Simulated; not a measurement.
Level of theory: DFT PBE, scalar-relativistic, plane waves, PAW. All cells share a 420 eV cutoff and Γ-centred k meshes spaced at most about 0.3 Å⁻¹ (about 0.25 or finer for metals, 2π included). No spin polarisation.

Each guess is relaxed in cell and atoms at zero pressure, on a coarse mesh first where it starts far from rest and then on a converged one. The steps can't lower the symmetry of the start, but it can rise. Energies are static (0 K, no zero-point motion).

Two unrelaxed guesses for In₃GaN₄:

A.

```xyz
8
Lattice="5.1452 0.0000 0.0000 0.0000 5.1452 0.0000 0.0000 0.0000 5.1452" Properties=species:S:1:pos:R:3 pbc="T T T"
In    0.0000    0.0000    2.5726
In    0.0000    2.5726    0.0000
In    2.5726    0.0000    0.0000
Ga    2.5726    2.5726    2.5726
N     3.8589    3.8589    3.8589
N     3.8589    1.2863    1.2863
N     1.2863    3.8589    1.2863
N     1.2863    1.2863    3.8589
```

B.

```xyz
8
Lattice="3.6382 -5.1452 0.0000 3.6382 5.1452 0.0000 0.0000 0.0000 3.6382" Properties=species:S:1:pos:R:3 pbc="T T T"
In    1.8191    2.5726    0.0000
In    1.8191   -2.5726    0.0000
In    0.0000    0.0000    1.8191
Ga    3.6382    0.0000    1.8191
N     5.4573    0.0000    0.0000
N     1.8191    0.0000    0.0000
N     3.6382   -2.5726    1.8191
N     3.6382    2.5726    1.8191
```

Problem. Where do they end, and which end is lower?

Solution. A ends lower, by 291 meV/atom. A: P-43m at 17.0 Å³/atom → P-43m at 14.9 Å³/atom; B: Cmmm at 17.0 Å³/atom → Cmmm at 12.4 Å³/atom. Counting N atoms around Ga and In (those within 1.25 times the shortest such distance or 1.15 times the sum of covalent radii; a plus sign parts nearer from farther groups; a slash parts the counts of unlike sites), the end of A has In 4, Ga 4 and the end of B has In 4+2/6, Ga 2+4. End of A. Conventional cell: a = 4.922 Å. In is surrounded by 4 N at 2.18 Å; Ga is surrounded by 4 N at 2.00 Å; N is surrounded by 1 Ga at 2.00 Å and 3 In at 2.18 Å. End of B. Conventional cell: a = 6.568 Å, b = 9.154 Å, c = 3.293 Å. Around In on a site of symmetry 2/m lie 6 N at 2.29–2.34 Å; Ga is surrounded by 2 N at 2.05 Å and 4 N at 2.35 Å; around N on a site of symmetry 2mm lie 4 In at 2.29–2.31 Å and 2 Ga at 2.35 Å; 2 more sites not described.

Ends held by symmetry can be saddle points.
